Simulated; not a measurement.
# Zr2TiC3: stable or not

The structure comes from a generated guess, relaxed at this level; another structure or a mixture of phases may lie lower.

The calculation used DFT PBE, scalar-relativistic, plane waves, PAW. Cutoff 420 eV, Γ-centred 12×12×6 mesh (6-atom cell), Gaussian smearing of 0.10 eV, no spin polarisation.

```xyz
6
Lattice="3.2535 0.0000 0.0000 -1.6267 2.8176 0.0000 0.0000 0.0000 7.9259" Properties=species:S:1:pos:R:3 pbc="T T T"
Zr    1.6267    0.9392    1.3759
Zr    0.0000    1.8784    6.5500
Ti    0.0000    0.0000    3.9629
C     1.6267    0.9392    5.1768
C     0.0000    0.0000    0.0000
C     0.0000    1.8784    2.7491
```

Formation energies are uncorrected and refer to the elements' standard structures at the same level.

Q: These tests were run: energy against the elements; random kick, then relaxation without symmetry; phonons on a 3×3×1 q mesh; elastic tensor. What do they show?

A:

```json
{"test": "energy against the elements", "result": "−0.80 eV/atom"}
{"test": "random kick, then relaxation without symmetry", "result": "returns"}
{"test": "phonons on a 3×3×1 q mesh", "result": "no imaginary mode on the mesh"}
{"test": "elastic tensor", "result": "least eigenvalue 156 GPa"}
```

It fails none of these tests. Other phases of the system weren't compared here, so this isn't yet thermodynamic stability.

The reference form of C is held partly by dispersion forces, which this level lacks. The kick test ran on a coarse mesh. The run for the phonons used a 12×12×6 k mesh and Fermi–Dirac smearing of 0.15 eV. The run for the elastic tensor used a 12×12×6 k mesh and Fermi–Dirac smearing of 0.15 eV.

Wall time of the runs, where recorded: PBE single point (2 runs, 6 atoms), 1.1 to 3.3 s each; PBE cell relaxation (2 runs, 6 atoms), 7.8 to 24 s each; PBE elastic-constant run (6 atoms), 7.4 min; PBE phonon run, 39 min. They ran on one thread of Intel Xeon 6975P-C (Granite Rapids). Launch command: `dft run input.yaml --threads 1 --pin off --max-ram 2560MiB --backend cpu --events-out ev --progress --plain --runs-dir out`. Each time covers all that its run computed. The hosts were shared with other jobs. The program was a development build.
